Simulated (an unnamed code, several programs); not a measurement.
YP built on the CsCl prototype, relaxed with PBE in the unnamed code (plane waves, PAW): space group Pm-3m (No. 221), cubic; conventional cell a = 3.473 Å, 20.95 Å³ an atom. Around Y lie 8 P at 3.01 Å; around P lie 8 Y at 3.01 Å. The cell was then scaled with its shape and fractional coordinates held. Note: simulated data, non-magnetic, for a generated structure that need not be the stable one.

```csv
V (Å³/atom),E (meV/atom)
19.695,23.04
20.952,0.00
21.581,4.98
22.209,18.91
```

Question: Pass a cubic E = c₀ + c₁u + c₂u² + c₃u³, with u = V − 21.109 Å³, through these points.

Answer: c₀ = 0.32, c₁ = +4.064, c₂ = 12.794, c₃ = -1.0218 (meV and Å³).

Question: Where is the minimum, and what bulk modulus follows?

Answer: dE/du = 0 at u = -0.156, so V₀ = 20.95 Å³. B = V₀ d²E/dV² = 20.95 × (2c₂ + 6c₃u) = 20.95 × 26.543 = 556 meV/Å³, and 1 meV/Å³ is 0.16022 GPa: 89 GPa. A third-order Birch-Murnaghan fit to all five points gives 20.95 Å³ and 88 GPa.

Question: Predict the energy and the pressure at the withheld volume, 20.324 Å³.

Answer: With u = -0.785: E ≈ 5.51 meV and P = −dE/dV ≈ +2.87 GPa. The run gives 5.45 meV and, from its stress, +2.86 GPa.

Run times: 5 of the runs behind this (PBE single point; inputs of 2 atoms) took 0.44 to 0.49 s of wall time each (median 0.45 s), on 2 threads of Arm Neoverse V2. The hosts were shared, so the times are rough. The unnamed code was a development build.
